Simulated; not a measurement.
input.yaml

```yaml
crystal:
  lattice:
    - [2.6556370042, 0.0, 0.0]
    - [-1.3278185021, 2.2998491089, 0.0]
    - [0.0, 0.0, 4.962461604]
  atoms:
    - { symbol: Zn, position: [0.3333333333, 0.6666666667, 0.25] }
    - { symbol: Zn, position: [0.6666666667, 0.3333333333, 0.75] }
hamiltonian:
  xc: pbe
  pseudopotentials:
    kind: paw
    paw:
      Zn: "pseudopotentials/Zn.paw"
basis:
  ecutwfc: 420
  fft_grid_basis: typed
kpoints:
  mp_grid: { grid: [14, 14, 7], shift: [0, 0, 0] }
magnetization:
  spin_polarized: false
scf:
  occupations: { method: cold, width: 0.2 }
  lower_state_search: "off"
output:
  stress: true
```

Output

```
Engine: dft, x86_64-unknown-linux-gnu
Pseudopotentials: kind: paw
Pseudopotential: Zn, paw, valence charge 12, recommended cutoff 420 eV (normal) 
Functional definition: PBE
  parameter kappa = 0.804
  parameter beta = 0.06672455060314922
  exchange = pbe_x(kappa = kappa, mu = beta*pi^2/3)
  correlation = pbe_c(beta = beta)
Crystal: 2 atoms, lattice volume = 30.309 Å³
Basis set: ecut = 420 eV, 623 PW (Γ)
Bands: 16, of which v1, the nominal top of the filled ones, is band 12 counted from 1 (11 counted from 0)
Symmetry: 24 space group operations
Space group: P63/mmc (ITA 194), of the structure as read, at distance tolerance 3.1e-5 Å
k-points: 96 of 1372
Non-local potential: Zn, projectors of the file, l = 0: 2, l = 1: 2, l = 2: 3, l = 3: 1
PAW form: soft (Blöchl's): semilocal exchange-correlation on the pseudo side does not see the compensation charge
PAW one-centre angular grid: Zn, 590 points (default); XC on 64 Gauss nodes
Initial density: superposition of atomic densities (neutral atoms: chi_scale 0, normalization atom), corrected by the library's trained network
Initial wavefunctions: pseudopotential atomic-orbital guess
Functional: x = pbe(κ = 0.804, μ = 0.2195149727645171), c = pbe(β = 0.06672455060314922)
SCF iter   1: F=—  HF=-6638.049758 eV  |F-HF|=—  |Δ(HF+E_count)|=         —  Δρ=1.17e-3  dr2=3.03e-4  ethr=1.77e-3  ⟨swp⟩=5.0  Hψ=7518  notcnv=0
SCF iter   2: F=—  HF=-6638.049907 eV  |F-HF|=—  |Δ(HF+E_count)|=   1.49e-4  S|Δr|=    0.00e0  Δρ=7.33e-4  dr2=1.37e-4  ethr=1.26e-6  ⟨swp⟩=2.3  Hψ=3481  notcnv=0
SCF iter   3: F=—  HF=-6638.049913 eV  |F-HF|=—  |Δ(HF+E_count)|=   6.52e-6  S|Δr|=    0.00e0  Δρ=4.29e-4  dr2=3.21e-5  ethr=5.72e-7  ⟨swp⟩=2.0  Hψ=2688  notcnv=0
SCF iter   4: F=—  HF=-6638.049912 eV  |F-HF|=—  |Δ(HF+E_count)|=   1.56e-6  S|Δr|=    0.00e0  Δρ=1.15e-4  dr2=2.39e-6  ethr=1.34e-7  ⟨swp⟩=2.2  Hψ=2638  notcnv=0
SCF iter   5: F=—  HF=-6638.049911 eV  |F-HF|=—  |Δ(HF+E_count)|=   6.68e-7  S|Δr|=    0.00e0  Δρ=3.09e-5  dr2=1.50e-7  ethr=9.97e-9  ⟨swp⟩=2.1  Hψ=2626  notcnv=0
SCF iter   6: F=-6638.049911 eV  HF=-6638.049911 eV  |F-HF|=7.07e-8  |Δ(HF+E_count)|=   1.65e-8  S|Δr|=    0.00e0  Δρ=1.92e-5  dr2=5.96e-8  ethr=4.17e-10  ⟨swp⟩=4.4  Hψ=5573  notcnv=0
SCF 1 converged in 6 iterations: F = -6638.049911 eV  dr2 = 5.96e-8
SCF converged after 6 iterations
Stability not checked: this state was not tested for a lower state beside it, because cold or Methfessel-Paxton smearing, or corrected tetrahedra, fill the levels in a way that the test cannot read (fill_not_monotonic; see scf.lower_state_search)
Free energy (F): -6638.049911 eV
Harris-Foulkes:  -6638.049911 eV  (|F-HF|=7.07e-8)
Internal energy: -6638.048285 eV  (E = F + TS)
E sigma→0 (E₀):  -6638.049369 eV
Entropy (-TS):   -0.001626 eV (-0.813 meV/atom)
Fermi energy:    11.083443 eV
--- Per-component energies (eV) ---
  E_band       = 98.553320
  E_kinetic    = 262.028176
  E_local      = -3070.196032  (includes V_loc(G=0)·N_el)
  E_nonlocal   = 1220.905226
  E_hartree    = 1287.149300
  E_xc         = -275.513205
  E_vxc        = -105.349864  (∫ρ·V_xc dr)
  E_paw        = -3649.407986  (= ΣΔE_a)
  E_vpaw       = -783.149745  (= ΣTr[D̂ρ^β])
  E_aug_tail   = -0.000754  (compensation charges beyond the density's cutoff)
  E_ewald      = -2413.013011
  E_smearing   = -0.001626  (= −TS)
  E_closure    = -0.000000  (closes the sum)
  Σ components = -6638.049911   (vs F -6638.049911, Δ=0.00e0)
--- Stress (GPa, compression-positive) ---
        0.557209      -0.000000       0.000000
        0.000000       0.557209       0.000000
        0.000000       0.000000      -0.743516
  P = ⅓ Tr σ = 0.1236 GPa (1.236 kbar)
```

Command:

```sh
dft run input.yaml --threads 1 --pin off --max-ram 3584MiB --backend cpu --events-out ev --progress --plain --runs-dir out
```

On 1 thread of Intel(R) Xeon(R) Platinum 8259CL CPU @ 2.50GHz (Skylake/Cascade Lake) (shared host) this took about 2.5 s of wall time and 2.5 s of CPU time.
